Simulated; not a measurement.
Level of theory: DFT PBE, scalar-relativistic, plane waves, PAW. All cells share a 420 eV cutoff and Γ-centred k meshes spaced at most about 0.3 Å⁻¹ (about 0.25 or finer for metals, 2π included). No spin polarisation in the final relaxations.

Temperature and zero-point effects are left out.

Two relaxed structures of AlIn2Sb3:

A. Space group Pmm2 (No. 25), orthorhombic, a = 5.902 Å, b = 9.203 Å, c = 3.083 Å. Al has 2 Sb at 2.99 Å, 4 In at 3.03–3.06 Å and 2 Al at 3.08 Å; In has 2 Al at 3.03–3.06 Å, 2 Sb at 3.04 Å and 2 In at 3.08 Å; Sb on a site of symmetry m has 4 Sb at 3.03–3.13 Å and 2 In at 3.04 Å; Sb on a site of symmetry mm2 has 2 Al at 2.99 Å and 4 Sb at 3.08–3.13 Å.

B. Space group P3m1 (No. 156), trigonal, a = 4.592 Å, c = 11.265 Å. Al is surrounded by 4 Sb at 2.69–2.77 Å; around In on its first site lie 4 Sb at 2.84–2.86 Å; In on its second site has 4 Sb at 2.84–2.88 Å; Sb on its first site is surrounded by 4 In at 2.84–2.86 Å; Sb on its second site is surrounded by 3 Al at 2.77 Å and 1 In at 2.88 Å; 1 more site not described.

Problem. Which is lower in energy, and by how much?

Solution. B is lower, by 220 meV/atom. A has space group Pmm2 (No. 25), 27.9 Å³/atom and no gap on its mesh; B has Al and In ordered on zinc blende sites, space group P3m1 (No. 156), 34.3 Å³/atom and no gap. Counting Sb atoms around Al and In (those within 1.25 times the shortest such distance or 1.15 times the sum of covalent radii), A has Al 2, In 2 and B has Al 4, In 4. A holds Sb–Sb nets (shortest 3.03 Å); in B the shortest Sb–Sb distance is 4.39 Å. The lower one is the more open, so pressure narrows the difference. Both come from invented guesses.

Spin–orbit coupling, which can matter for Sb, is left out. The zero gap of P3m1 may come from the functional, which often closes small gaps. Cells relaxed within their symmetry can be saddle points.

The 220 meV/atom preference for B reflects how well each structure suits the valence electron count. On ordered zinc blende sites, the group 13 and group 15 atoms together supply just enough electrons to fill the sp³ bonding states of a heteropolar network. A gives up much of that bonding: its Al–Sb and In–Sb contacts are long and weak, and the Sb–Sb nets, with like-atom contacts between the metals, suggest delocalised, electron-deficient bonding. Denser packing does not make up for the loss.

Within B, the Al and In layers share one in-plane lattice constant, which probably explains why Al–Sb bonds stretch to 2.77 Å. The missing gap is at odds with the semiconducting character of AlSb and InSb. Probably PBE places the In s-derived conduction states too low against the Sb p valence states, so B should not be read as a metal in the sense that A may be. The ranking doesn't show whether B would resist separation into AlSb and InSb, which would relieve the layer mismatch.

Of two of the runs behind this (PBE cell relaxation; inputs of 6 atoms), the shorter took 5.5 min of wall time and the longer 8.9 min, on one thread of Intel Xeon Platinum 8259CL (Skylake/Cascade Lake). Launch command: `dft run input.yaml --threads 1 --pin off --max-ram 2560MiB --backend cpu --events-out ev --progress --plain --runs-dir out`. The hosts were shared, so the times are rough. The program was a development build.
